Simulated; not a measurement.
Zincblende LiH, relaxed with r2SCAN, was run under altered settings. All numbers are computed, without spin polarisation but where a row says otherwise.

```xyz
2
Lattice="0.0000 2.1451 2.1451 2.1451 0.0000 2.1451 2.1451 2.1451 0.0000" Properties=species:S:1:pos:R:3 pbc="T T T"
Li    0.0000    0.0000    0.0000
H     1.0726    1.0726    1.0726
```

The base run's other keys:
```yaml
kpoints:
  mp_grid: { grid: [4, 4, 4] }
hamiltonian:
  xc: hse06
scf:
  occupations: { method: fixed }
  n_extra_bands: 4
```

It takes 10 iterations with 387 plane waves at 420 eV and 8 k points, and leaves a mean stress of -0.41 GPa. The gap over this mesh is 5.243 eV. It ran on 4 threads of Arm Neoverse N1 (shared host).

Outcomes, with energy and stress as changes against the base:
```csv
setting,outcome,ΔF (meV/atom),Δ mean stress (GPa),gap on the mesh (eV),iterations,wall time
"PBE hybrid, exx coeff 0.3, omega 0.5 1/Å",converged,–,0.0,4.799,10,2.2 s
scf.exx.singularity: regularized,converged,-0.3,0.0,5.247,10,2 s
"PBE hybrid, exx coeff 0.15, omega 0.3 1/Å",converged,–,+0.1,4.689,9,2 s
basis.ecutwfc: 300,"converged, warned",+10.6,0.0,5.239,10,1.6 s
basis.ecutwfc: 40,"converged, warned",+19369,-22.3,5.460,11,0.82 s
```
A dash marks a value that wasn't obtained or can't be compared. Stress is positive in compression. The base took 2.1 s.

- PBE hybrid, exx coeff 0.3, omega 0.5 1/Å. That is 30 % exact exchange, screened with ω = 0.5 1/Å, against HSE06's 25 % screened at 0.208 1/Å. The mean stress moves by 0.0 GPa and the gap on the mesh by -0.444 eV (to 4.799). Totals of different functionals aren't comparable.
- PBE hybrid, exx coeff 0.15, omega 0.3 1/Å. That is 15 % exact exchange, screened with ω = 0.3 1/Å, against HSE06's 25 % screened at 0.208 1/Å. The mean stress moves by +0.1 GPa and the gap on the mesh by -0.555 eV (to 4.689). Totals of different functionals aren't comparable.
- basis.ecutwfc: 300. 259 plane waves in place of 387. The free energy moves by +10.6 meV an atom, the mean stress by 0.0 GPa and the gap on the mesh by -0.004 eV (to 5.239). The basis is too small: these are errors of the cutoff. Warned: cutoff below recommended.
- basis.ecutwfc: 40. 15 plane waves in place of 387. The free energy moves by +19369 meV an atom, the mean stress by -22.3 GPa and the gap on the mesh by +0.216 eV (to 5.460). The basis is too small: these are errors of the cutoff. Warned: band table not solved further, cushion resolved, cutoff below recommended.

Within 1 meV an atom, 0.1 GPa and 0.005 eV of the base stay: scf.exx.singularity: regularized.

The stress of a hybrid is loosely converged in these runs.

The meshes of the hybrids are coarse, so their gaps aren't converged to the digits shown.
